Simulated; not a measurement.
**EuSe (rocksalt): the equilibrium volume**

Aim: the volume at which the pressure of EuSe (rocksalt) vanishes.

Program: an electronic-structure code. Level of theory: DFT PBE, scalar-relativistic, plane waves, PAW. These are calculated values, not measurements.

3 further runs of the same task are left out: 1 that didn't finish, 2 set aside as unsound or not needed.

### 1 The system as given

The structure is cubic, space group Fm-3m (No. 225). Conventional cell: a = 6.199 Å, b = 6.199 Å, c = 6.199 Å, α = 90.00°, β = 90.00°, γ = 90.00°. Around Eu (site symmetry m-3m) lie 6 Se at 3.10 Å. Se (site symmetry m-3m) is surrounded by 6 Eu at 3.10 Å.

Coordinates:

```xyz
2
Lattice="0.0000 3.0993 3.0993 3.0993 0.0000 3.0993 3.0993 3.0993 0.0000" Properties=species:S:1:pos:R:3 pbc="T T T"
Eu    3.0993    3.0993    3.0993
Se    0.0000    0.0000    0.0000
```

The moments start at Eu 7.00 μB.

### 2 At the starting volume

Input file input.yaml:

```yaml
crystal:
  lattice:
    - [0.0, 3.0992635716, 3.0992635716]
    - [3.0992635716, 0.0, 3.0992635716]
    - [3.0992635716, 3.0992635716, 0.0]
  atoms:
    - { symbol: Eu, position: [0.5, 0.5, 0.5], spin: 7.0 }
    - { symbol: Se, position: [0.0, 0.0, 0.0] }
basis:
  ecutwfc: 420
  ecutrho_ratio: 4
kpoints:
  mp_grid: { grid: [10, 10, 10] }
hamiltonian:
  xc: pbe
scf:
  occupations: { method: gaussian, width: 0.05 }
output:
  forces: true
  stress: true
  eigenvalues: true
  populations: true
magnetization:
  spin_polarized: true
```

Run with:

```bash
> dft run input.yaml --threads 2 --pin off --max-ram 2662MiB --backend cpu --events-out ev --progress --plain --runs-dir out
```

Log, shortened:

```text
Warning: RAYON_NUM_THREADS=2 ignored (pool sized by the plan → 2); use --threads N
Eu: projections on atomic orbitals take those of the free atom [Kr 4d10] 4f7 5s2 5p6 5d0 6s2, of charge +0.00 (hamiltonian.pseudopotentials.projection_atoms); the dataset's partial waves leave at most 1.0e-3 of an orbital's norm unspanned inside its sphere
[...]
Pseudopotentials: kind: paw
Pseudopotential: Eu, paw, valence charge 17, recommended cutoff 420 eV (normal), Eu.paw
Pseudopotential: Se, paw, valence charge 16, recommended cutoff 420 eV (normal), Se.paw
Functional definition: PBE
[...]
Crystal: 2 atoms, lattice volume = 59.540 Å³
Basis set: ecut = 420 eV, 1211 PW (Γ), exchange–correlation on 60×60×60 points (8 copies of the dense FFT grid, shifted against one another)
Bands: 24, of which v1, the nominal top of the filled ones, is band 17 counted from 1 (16 counted from 0)
Symmetry: 48 space group operations
Space group: Fm-3m (ITA 225), of the structure as read, at distance tolerance 3.9e-5 Å
Magnetic group: BNS 225.116 (UNI 1618), of the structure as read, at distance tolerance 3.9e-5 Å
k-points: 47 of 1000
[...]
Starting moments: Σ|m| = 7 μB on 1 of 2 sites
[...]
SCF iter   1: F=—  HF=-14238.526131 eV  |F-HF|=—  |Δ(HF+E_count)|=         —  Δρ=4.08e-2 (↑4.08e-2 ↓2.05e-2)  dr2=7.35e-1  dr2_m=4.18e-1  M=6.839 μB ∫|m|=6.951 μB  β_m=0.30  ethr=2.23e-3  ⟨swp⟩=1.0  Hψ=11517  notcnv=0
[...]
spin=Collinear: Kerker preconditioning applied to the charge; magnetization (m = ρ↑ − ρ↓) channel mixes plain (no charge-response kernel on spin).
[...]
SCF iter  13: F=-14239.646005 eV  HF=-14239.646005 eV  |F-HF|=5.35e-10  |Δ(HF+E_count)|=   1.36e-8  Δρ=2.04e-6 (↑2.04e-6 ↓7.17e-7)  dr2=2.97e-9  dr2_m=5.17e-10  M=6.997 μB ∫|m|=7.135 μB  ethr=3.03e-10  ⟨swp⟩=6.1  Hψ=8511  notcnv=0
[...]
SCF converged after 13 iterations
Magnetization: 6.9972 μB (19.9986 up, 13.0014 down)
Absolute magnetization: 7.1304 μB (∫|ρ↑−ρ↓|, with the PAW one-centre terms)
Spin contamination: 0.0107 ħ² per cell (⟨S²⟩ above its minimum at these occupations)
Per-site moments (μB) at R_I (Å): [(6.812073215899273, 1.278446223285), (-0.0631509529881798, 1.278446223285)]
Free energy (F): -14239.646005 eV
[...]
E sigma→0 (E₀):  -14239.645651 eV
Entropy (-TS):   -0.000710 eV (-0.355 meV/atom)
Fermi energy:    10.515994 eV
[...]
--- Forces (eV/Å), atoms counted from 1 ---
  atom   1  Eu     0.00000000    -0.00000000    -0.00000000
  atom   2  Se    -0.00000000     0.00000000    -0.00000000
[...]
--- Stress (GPa, compression-positive) ---
       -1.723507      -0.000000       0.000000
        0.000000      -1.723507       0.000000
        0.000000       0.000000      -1.723507
  P = ⅓ Tr σ = -1.7235 GPa (-17.235 kbar)
--- Band table (eV; the first three rows and the last of 94) ---
  k-point 0 ↑: bands = ["-37.3444", "-37.3444", "-37.3395", "-37.3395", "-37.3395", "-30.9785", "-9.7250", "-9.7250", "-9.7250", "-3.0080", "8.1403", "8.1403", "8.1403", "10.1536", "10.2805", "10.2805", "10.2805", "10.5988", "10.5988", "10.5988", "11.0403", "11.6329", "11.6329", "11.6329"]
[...]
--- Löwdin populations: 2 sites ---
  site symbol       q [e]    m [muB]
     0     Eu     16.7016     7.0829
     1     Se     16.2672    -0.0966
  spilling = 0.000947 (of n_electrons = 33.000000)
```

Run time: 6.2 s. Hardware: 2 threads of Arm Neoverse V2, shared host; peak memory 0.45 GiB.

This gives: volume 29.770 Å³/atom, pressure -1.72 GPa, no gap, moments in the atoms' spheres Eu 6.81; Se -0.06 μB.

### 3 Volume 29.428 Å³/atom

Input file input.yaml:

```yaml
crystal:
  lattice:
    - [0.0, 3.087347589, 3.087347589]
    - [3.087347589, 0.0, 3.087347589]
    - [3.087347589, 3.087347589, 0.0]
  atoms:
    - { symbol: Eu, position: [0.5, 0.5, 0.5], spin: 7.49 }
    - { symbol: Se, position: [0.0, 0.0, 0.0] }
basis:
  ecutwfc: 420
  ecutrho_ratio: 4
kpoints:
  mp_grid: { grid: [10, 10, 10] }
hamiltonian:
  xc: pbe
scf:
  occupations: { method: gaussian, width: 0.05 }
output:
  forces: true
  stress: true
  eigenvalues: true
  populations: true
magnetization:
  spin_polarized: true
```

Run with:

```bash
> dft run input.yaml --threads 2 --pin off --max-ram 2662MiB --backend cpu --events-out ev --progress --plain --runs-dir out
```

Log, shortened:

```text
Warning: where an SCF of this run starts from atoms to list the orders of its open shells, Eu (site 0, from 0) starts with 6.32 μB on its 4f shell and 0.68 μB on its 5d shell, in the place of the 7.49 μB that the deck gives it: its open shells can hold no more by Hund's first rule. To [...]
Warning: RAYON_NUM_THREADS=2 ignored (pool sized by the plan → 2); use --threads N
Eu: projections on atomic orbitals take those of the free atom [Kr 4d10] 4f7 5s2 5p6 5d0 6s2, of charge +0.00 (hamiltonian.pseudopotentials.projection_atoms); the dataset's partial waves leave at most 1.0e-3 of an orbital's norm unspanned inside its sphere
[...]
Pseudopotentials: kind: paw
Pseudopotential: Eu, paw, valence charge 17, recommended cutoff 420 eV (normal), Eu.paw
Pseudopotential: Se, paw, valence charge 16, recommended cutoff 420 eV (normal), Se.paw
Functional definition: PBE
[...]
Crystal: 2 atoms, lattice volume = 58.855 Å³
[...]
SCF converged after 13 iterations
Magnetization: 6.9955 μB (19.9978 up, 13.0022 down)
Absolute magnetization: 7.1289 μB (∫|ρ↑−ρ↓|, with the PAW one-centre terms)
Spin contamination: 0.0108 ħ² per cell (⟨S²⟩ above its minimum at these occupations)
Per-site moments (μB) at R_I (Å): [(6.805324424521877, 1.2735308804625), (-0.0631160788669591, 1.2735308804625)]
Free energy (F): -14239.652478 eV
[...]
E sigma→0 (E₀):  -14239.652114 eV
Entropy (-TS):   -0.000729 eV (-0.364 meV/atom)
Fermi energy:    10.659927 eV
[...]
--- Forces (eV/Å), atoms counted from 1 ---
  atom   1  Eu     0.00000000    -0.00000000     0.00000000
  atom   2  Se    -0.00000000     0.00000000     0.00000000
[...]
--- Stress (GPa, compression-positive) ---
       -1.305777      -0.000000      -0.000000
        0.000000      -1.305777      -0.000000
        0.000000      -0.000000      -1.305777
  P = ⅓ Tr σ = -1.3058 GPa (-13.058 kbar)
--- Band table (eV; the first three rows and the last of 94) ---
[... band rows left out ...]
[...]
--- Löwdin populations: 2 sites ---
  site symbol       q [e]    m [muB]
     0     Eu     16.7154     7.0818
     1     Se     16.2536    -0.0974
  spilling = 0.000937 (of n_electrons = 33.000000)
```

It took 6.1 s on 2 threads of Arm Neoverse V2, shared host; peak memory 0.45 GiB.

Read off: volume 29.428 Å³/atom, pressure -1.31 GPa, metallic, moments in the atoms' spheres Eu 6.81; Se -0.06 μB.

### 4 Stepping to 28.482 Å³/atom

Changes to input.yaml since step 3:

```diff
@@ -2,5 +2,5 @@
   lattice:
-    - [0.0, 3.087347589, 3.087347589]
-    - [3.087347589, 0.0, 3.087347589]
-    - [3.087347589, 3.087347589, 0.0]
+    - [0.0, 3.0539020897, 3.0539020897]
+    - [3.0539020897, 0.0, 3.0539020897]
+    - [3.0539020897, 3.0539020897, 0.0]
   atoms:
```

Run with:

```bash
> dft run input.yaml --threads 2 --pin off --max-ram 2662MiB --backend cpu --events-out ev --progress --plain --runs-dir out
```

Log, shortened:

```text
Warning: where an SCF of this run starts from atoms to list the orders of its open shells, Eu (site 0, from 0) starts with 6.32 μB on its 4f shell and 0.68 μB on its 5d shell, in the place of the 7.49 μB that the deck gives it: its open shells can hold no more by Hund's first rule. To [...]
Warning: RAYON_NUM_THREADS=2 ignored (pool sized by the plan → 2); use --threads N
Eu: projections on atomic orbitals take those of the free atom [Kr 4d10] 4f7 5s2 5p6 5d0 6s2, of charge +0.00 (hamiltonian.pseudopotentials.projection_atoms); the dataset's partial waves leave at most 1.0e-3 of an orbital's norm unspanned inside its sphere
[...]
Pseudopotentials: kind: paw
Pseudopotential: Eu, paw, valence charge 17, recommended cutoff 420 eV (normal), Eu.paw
Pseudopotential: Se, paw, valence charge 16, recommended cutoff 420 eV (normal), Se.paw
Functional definition: PBE
[...]
Crystal: 2 atoms, lattice volume = 56.963 Å³
[...]
SCF converged after 13 iterations
Magnetization: 6.9909 μB (19.9954 up, 13.0046 down)
Absolute magnetization: 7.1243 μB (∫|ρ↑−ρ↓|, with the PAW one-centre terms)
Spin contamination: 0.0113 ħ² per cell (⟨S²⟩ above its minimum at these occupations)
Per-site moments (μB) at R_I (Å): [(6.786118258651585, 1.25973461200125), (-0.06286829008352815, 1.25973461200125)]
Free energy (F): -14239.660340 eV
[...]
E sigma→0 (E₀):  -14239.659953 eV
Entropy (-TS):   -0.000775 eV (-0.388 meV/atom)
Fermi energy:    11.079433 eV
[...]
--- Forces (eV/Å), atoms counted from 1 ---
  atom   1  Eu     0.00000000    -0.00000000    -0.00000000
  atom   2  Se    -0.00000000     0.00000000    -0.00000000
[...]
--- Stress (GPa, compression-positive) ---
        0.011720       0.000000      -0.000000
       -0.000000       0.011720       0.000000
       -0.000000       0.000000       0.011720
  P = ⅓ Tr σ = 0.0117 GPa (0.117 kbar)
--- Band table (eV; the first three rows and the last of 94) ---
[... band rows left out ...]
[...]
--- Löwdin populations: 2 sites ---
  site symbol       q [e]    m [muB]
     0     Eu     16.7553     7.0788
     1     Se     16.2146    -0.0994
  spilling = 0.000912 (of n_electrons = 33.000000)
```

It took 6.4 s on 2 threads of Arm Neoverse V2, shared host; peak memory 0.45 GiB.

In short: volume 28.482 Å³/atom, pressure 0.01 GPa, a metal on this mesh, moments in the atoms' spheres Eu 6.79; Se -0.06 μB.

### 5 The volume search in one table

| step | level | mesh | relaxed | volume (Å³/atom) | pressure (GPa) |
| --- | --- | --- | --- | --- | --- |
| 2 | PBE | 10×10×10 | nothing | 29.770 | -1.72 |
| 3 | PBE | 10×10×10 | nothing | 29.428 | -1.31 |
| 4 | PBE | 10×10×10 | nothing | 28.482 | 0.01 |

How the cell compares, before and after:

| cell as typed | before | after | change |
| --- | --- | --- | --- |
| a (Å) | 4.383 | 4.319 | -1.5 % |
| b (Å) | 4.383 | 4.319 | -1.5 % |
| c (Å) | 4.383 | 4.319 | -1.5 % |
| volume (Å³/atom) | 29.770 | 28.482 | -4.3 % |
| shortest distance (Å) | 3.099 | 3.054 | -1.5 % |
| space group | Fm-3m | Fm-3m | same |

### 6 Results

| quantity | value |
| --- | --- |
| volume | 28.482 Å³/atom |
| pressure | 0.01 GPa |
| conventional cell | a = 6.108 Å, b = 6.108 Å, c = 6.108 Å, α = 90.00°, β = 90.00°, γ = 90.00° |
| gap on the mesh | none (metal) |
| spin moments in spheres | Eu 6.79; Se -0.06 μB |

Over the 3 runs shown the cell moved from 29.77 to 28.48 Å³/atom, a change of -4.3 %, where the pressure is zero within 0.01 GPa. No U or exact exchange acts on the open f shell of Eu, so the metal holds for this level alone. Spin–orbit coupling is left out, though the cell holds Eu; it splits the 4f levels.
